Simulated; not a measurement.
Li2O (antifluorite), relaxed with r2SCAN. The symmetry is Fm-3m (No. 225, cubic); a = 4.573 Å in the conventional setting, 7.97 Å³ an atom. Around O lie 8 Li at 1.98 Å; around Li lie 4 O at 1.98 Å.

The axes x, y and z are those of this cell:
```
CELL_PARAMETERS angstrom
0.00000 2.28637 2.28637
2.28637 0.00000 2.28637
2.28637 2.28637 0.00000
ATOMIC_POSITIONS crystal
O 0.00000 0.00000 0.00000
Li 0.25000 0.25000 0.25000
Li 0.75000 0.75000 0.75000
```

Unstrained: With PBE the valence top lies at Γ and the conduction bottom at X, 5.050 eV higher; the smallest vertical gap, at Γ, is 5.493 eV. r2SCAN gives an indirect gap of 5.767 eV, from Γ to X; the least direct gap is 6.204 eV at Γ. With HSE06 the valence top lies at Γ and the conduction bottom at X, 6.654 eV higher; the smallest vertical gap, at Γ, is 7.161 eV. Meshes: PBE 10×10×10, r2SCAN 10×10×10, HSE06 6×6×6. Strains are changes of length per length, and xy shears are angles. After each strain the atoms were relaxed again with r2SCAN within the symmetry that the strain leaves, so tilts or polar shifts that break it weren't tested; points keep the names that they have in the unstrained zone. The values are computed, spin-unpolarised, and not measurements.

(1) Estimate what epitaxial +1.5 % in the xy plane, free normal strain -0.27 % does to the gap.

(2) One strain changed the r2SCAN stress by xx -6.50, yy -6.50, zz -6.50 GPa (compression positive) and the gap by -0.199 eV (PBE), -0.238 eV (r2SCAN), -0.213 eV (HSE06). Which kind of strain was it, and roughly how large?

(3) Estimate what xy shear, engineering strain (angle) +0.5 % does to the gap.

(4) One strain changed the r2SCAN stress by xx +1.10, yy +0.11, zz +0.11 GPa (compression positive) and the gap by -0.011 eV (PBE), -0.010 eV (r2SCAN), -0.010 eV (HSE06). Which kind of strain was it, and roughly how large?

(5) Apply isotropic -2.5 % on every length. How far does the gap move, against the unstrained cell?

Results:

(1) PBE: the gap goes from 5.050 to 4.930 eV (-0.120 eV); with r2SCAN the top three valence levels at Γ, degenerate before, become 1+2 from the top over 52 meV. r2SCAN: the gap goes from 5.767 to 5.640 eV (-0.127 eV). HSE06: the gap goes from 6.654 to 6.520 eV (-0.134 eV). The r2SCAN energy rises by 2.6 meV an atom.

(2) Isotropic +3.0 % on every length. The pattern of the stress gives the kind; the size needs the stiffness, so it is an estimate.

(3) PBE: the gap goes from 5.050 to 5.044 eV (-0.006 eV); with r2SCAN the top three valence levels at Γ, degenerate before, become 1+1+1 from the top over 12 meV. r2SCAN: the gap goes from 5.767 to 5.761 eV (-0.006 eV). HSE06: the gap goes from 6.654 to 6.649 eV (-0.005 eV). The r2SCAN energy rises by 0.0 meV an atom.

(4) Uniaxial -0.5 % along x, other directions held. The pattern of the stress gives the kind; the size needs the stiffness, so it is an estimate.

(5) PBE: the gap goes from 5.050 to 5.196 eV (+0.146 eV). r2SCAN: the gap goes from 5.767 to 5.928 eV (+0.161 eV). HSE06: the gap goes from 6.654 to 6.831 eV (+0.177 eV). The r2SCAN energy rises by 13.1 meV an atom.

The meshes of the hybrids are coarse, so their gaps aren't converged to the digits shown.

The splittings at Γ are without spin-orbit coupling, which regroups them where it is of like size or larger.

Wall-clock times with 3 atoms in the input: PBE single point (6 runs), 1 to 1.9 s each; r2SCAN single point (6 runs), 2.1 to 4.9 s each; HSE06 single point (6 runs), 31 to 39 s each. They ran on 2 threads (processor not recorded). Each time covers all that its run computed. The program was a development build.
